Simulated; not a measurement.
Theory: DFT PBE, scalar-relativistic, plane waves, PAW. Settings: cutoff 420 eV, Γ-centred meshes spaced at most about 0.3 Å⁻¹, and about 0.25 Å⁻¹ or finer for metals (2π included), Gaussian smearing. No spin polarisation.

All energies are static (0 K, no zero-point motion).

Two forms of Ge₃P₅ were relaxed alike.

A.

```cif
data_structure
_symmetry_space_group_name_H-M 'R3m:H'
_symmetry_Int_Tables_number 160
_cell_length_a 7.2149
_cell_length_b 7.2149
_cell_length_c 9.4928
_cell_angle_alpha 90.000
_cell_angle_beta 90.000
_cell_angle_gamma 120.000
_cell_volume 427.94
loop_
_atom_site_label
_atom_site_type_symbol
_atom_site_symmetry_multiplicity
_atom_site_Wyckoff_symbol
_atom_site_fract_x
_atom_site_fract_y
_atom_site_fract_z
_atom_site_occupancy
Ge1 Ge 9 b 0.67278 0.83639 0.09870 1
P1 P 9 b 0.50990 0.01980 0.22907 1
P2 P 3 a 0.33333 0.66667 0.90384 1
P3 P 3 a 0.33333 0.66667 0.44616 1
```

B.

```cif
data_structure
_symmetry_space_group_name_H-M 'Pm-3m'
_symmetry_Int_Tables_number 221
_cell_length_a 5.1223
_cell_length_b 5.1223
_cell_length_c 5.1223
_cell_angle_alpha 90.000
_cell_angle_beta 90.000
_cell_angle_gamma 90.000
_cell_volume 134.40
loop_
_atom_site_label
_atom_site_type_symbol
_atom_site_symmetry_multiplicity
_atom_site_Wyckoff_symbol
_atom_site_fract_x
_atom_site_fract_y
_atom_site_fract_z
_atom_site_occupancy
Ge1 Ge 3 c 0.00000 0.50000 0.50000 1
P1 P 1 b 0.50000 0.50000 0.50000 1
P2 P 3 d 0.50000 0.00000 0.00000 1
P3 P 1 a 0.00000 0.00000 0.00000 1
```

Question: Which would you expect to be lower, and how large is the difference?

Answer: A is lower, by 54 meV/atom. The two are nearly one structure: a small distortion parts them. A has space group R3m (No. 160), 17.8 Å³/atom and no gap on its mesh; B has space group Pm-3m (No. 221), 16.8 Å³/atom and no gap. Counting P atoms around Ge (those within 1.25 times the shortest such distance or 1.15 times the sum of covalent radii, 1.27 where that leaves under three; a plus sign parts nearer from farther groups), A has Ge 3+3 and B has Ge 6. A holds P–P units of three or more atoms (shortest 2.25 Å); in B the shortest P–P distance is 2.56 Å, near bonding range too. The lower one is the more open, so pressure narrows the difference. Even the lower one lies +0.05 eV/atom against the reference forms of the elements (uncorrected), so neither is stable at this level. Both come from invented guesses.

In R3m, Pm-3m an odd number of electrons in the primitive cell allows no gap without spin; a larger cell or a magnetic state could open one. Cells relaxed within their symmetry can be saddle points.
